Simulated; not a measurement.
**Trial structures of Ti2TeAs2: starts and ends**

Computed with an electronic-structure code, DFT PBE, scalar-relativistic, plane waves, PAW. All cells share a 420 eV cutoff and Γ-centred k meshes spaced about 0.3 Å⁻¹ or finer (0.25 for metals, 2π included). No spin polarisation in the final relaxations.

Each guess was relaxed in cell and atoms at zero pressure, within the symmetry of its start. Temperature and zero-point effects are left out. Coordination counts As or Te atoms around Ti (for each partner element, those within 1.25 times its shortest distance or 1.15 times the sum of covalent radii, where it is the nearest in units of that sum or under 1.3; a plus sign parts groups by distance over the sum of covalent radii).

```json
{"guess": "1", "made from": "Mg2ZnP2 type", "start group": "P3m1", "V start (Å³/atom)": "22.8", "end group": "P3m1", "V end (Å³/atom)": "21.7", "coordination at the end": "Ti 6", "gap on mesh (eV)": "0", "E over the lowest end (meV/atom)": "83"}
{"guess": "2", "made from": "a cell proposed by chemical analogy", "start group": "R3m", "V start (Å³/atom)": "21.1", "end group": "R3m", "V end (Å³/atom)": "21.0", "coordination at the end": "Ti 6", "gap on mesh (eV)": "0", "E over the lowest end (meV/atom)": "0"}
{"guess": "3", "made from": "random cell", "start group": "P3m1", "V start (Å³/atom)": "24.6", "end group": "P3m1", "V end (Å³/atom)": "21.8", "coordination at the end": "Ti 6", "gap on mesh (eV)": "0", "E over the lowest end (meV/atom)": "59"}
{"guess": "4", "made from": "TbCu2Si2 type", "start group": "I4/mmm", "V start (Å³/atom)": "21.1", "end group": "?", "V end (Å³/atom)": "?", "coordination at the end": "?", "gap on mesh (eV)": "?", "E over the lowest end (meV/atom)": "?"}
```

Guess 4 as it starts:

```cif
data_structure
_symmetry_space_group_name_H-M 'I4/mmm'
_symmetry_Int_Tables_number 139
_cell_length_a 4.3967
_cell_length_b 4.3967
_cell_length_c 10.8988
_cell_angle_alpha 90.000
_cell_angle_beta 90.000
_cell_angle_gamma 90.000
_cell_volume 210.68
loop_
_atom_site_label
_atom_site_type_symbol
_atom_site_symmetry_multiplicity
_atom_site_Wyckoff_symbol
_atom_site_fract_x
_atom_site_fract_y
_atom_site_fract_z
_atom_site_occupancy
Ti1 Ti 4 d 0.00000 0.50000 0.25000 1
Te1 Te 2 a 0.00000 0.00000 0.00000 1
As1 As 4 e 0.50000 0.50000 0.11915 1
```

Q: Predict the end of this guess and its energy over the lowest end.

A: It ends in space group I4/mmm (No. 139), with a = 4.754 Å, c = 8.939 Å, 20.2 Å³/atom and no gap. It lies 135 meV/atom over the lowest end, above guess 1 and so the highest of the set. Counting As or Te atoms around Ti, this end has Ti 4+4 and the lowest (guess 2) has Ti 6. This end holds As–As pairs (shortest 2.51 Å); in the lowest (guess 2) the shortest As–As distance is 3.65 Å.

```
Ti Te As
1.0
    -2.37720    2.37720    4.46940
     2.37720   -2.37720    4.46940
     2.37720    2.37720   -4.46940
Ti Te As
2 1 2
Cartesian
  0.0000 2.3772 2.2347
  2.3772 0.0000 2.2347
  0.0000 0.0000 0.0000
  0.0000 0.0000 5.7229
  0.0000 0.0000 3.2159
```

Formation energies are uncorrected and refer to the elements' standard structures at the same level.

Q: Is the lowest end bound against the elements?

A: Yes: its formation energy is −0.66 eV/atom. It lies below the elements, which doesn't yet make it stable against other compounds or structures.

No dispersion correction is applied, so the spacing and binding between layers, chains or molecules are poorly described (P3m1 at 21.7 Å³/atom), and this can change margins and order among such cells. These runs have no spin–orbit coupling, which can matter for Te. A magnetic state wasn't ruled out in cells without spin, among them I4/mmm. The reference forms of As and Te are held partly by dispersion forces, which this level lacks. Cells relaxed within their symmetry can be saddle points. A lower structure may well exist outside this small set. Some candidate types were left out of the draw beforehand, so a known form may be missing.

Run times: 8 of the runs behind this (PBE cell relaxation; inputs of 5 atoms) took 24 s to 3.7 min of wall time each (median 68 s), on one thread of Intel Xeon Platinum 8375C (Ice Lake). Launch command: `dft run input.yaml --threads 1 --pin off --max-ram 2560MiB --backend cpu --events-out ev --progress --plain --runs-dir out`. The hosts were shared, and the program was a development build.
